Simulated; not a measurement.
The elements of this relaxed trial crystal are hidden behind letters.

```
lattice vectors (Å)
   1.5064    0.8697   11.3831
  -1.5064    0.8697   11.3831
   0.0000   -1.7395   11.3831
fractional positions
X 0.5909 0.5909 0.5909
X 0.0000 0.0000 0.0000
X 0.4091 0.4091 0.4091
X 0.8033 0.8033 0.8033
X 0.1967 0.1967 0.1967
Z 0.2964 0.2964 0.2964
Z 0.7036 0.7036 0.7036
```

The calculation used DFT PBE, scalar-relativistic, plane waves, PAW. Plane waves to 420 eV, a 12×12×12 mesh through Γ for the 7-atom cell and 0.10 eV Gaussian smearing; no spin polarisation.

| Quantity | Value |
| --- | --- |
| Space group | R-3m (No. 166) |
| Conventional cell | a = 3.013 Å, c = 34.149 Å |
| Volume per atom | 12.78 Å³ |
| Density | 6.66 g/cm³ |
| Energy over the elements | −0.63 eV/atom |
| Gap on the 12×12×12 mesh of the 7-atom cell | 0 eV (a metal) |

Energies are uncorrected and count from the elements' standard states at the same level.

Problem. X is a d-block element of period 4 and Z is a p-block element of period 2. Which elements are they?

Solution. X = Zn, Z = O, so the formula is Zn5O2. Density times volume gives a mean mass of 6.66 × 12.78/1.6605 = 51.3 u per atom, and this set has 51.3 u. Among the elements that the hints allow, noble gases aside, only these give it. Zn on a site of symmetry 3m has 3 O at 2.19 Å and 3 Zn at 2.71 Å; Zn on a site of symmetry -3m has 6 O at 2.15 Å; O has 6 Zn at 2.15–2.19 Å, 9 O at 3.01–3.06 Å and 1 Zn at 3.41 Å; 1 more site not described.

Symmetry constrained the relaxation, so the result can be a saddle point. Another cell of the same search, in P3m1, lies 59 meV/atom lower, so this cell isn't the stable form at this level.

Wall times with 7 atoms in the input, where recorded: PBE single point (2 runs), 36 to 38 s each; PBE cell relaxation (3 runs), 54 s to 4.3 min each. They ran on one thread of Intel Xeon Platinum 8259CL (Skylake/Cascade Lake). Launch command: `dft run input.yaml --threads 1 --pin off --max-ram 2560MiB --backend cpu --events-out ev --progress --plain --runs-dir out`. Each time covers all that its run computed. The hosts were shared with other jobs. The program was a development build.
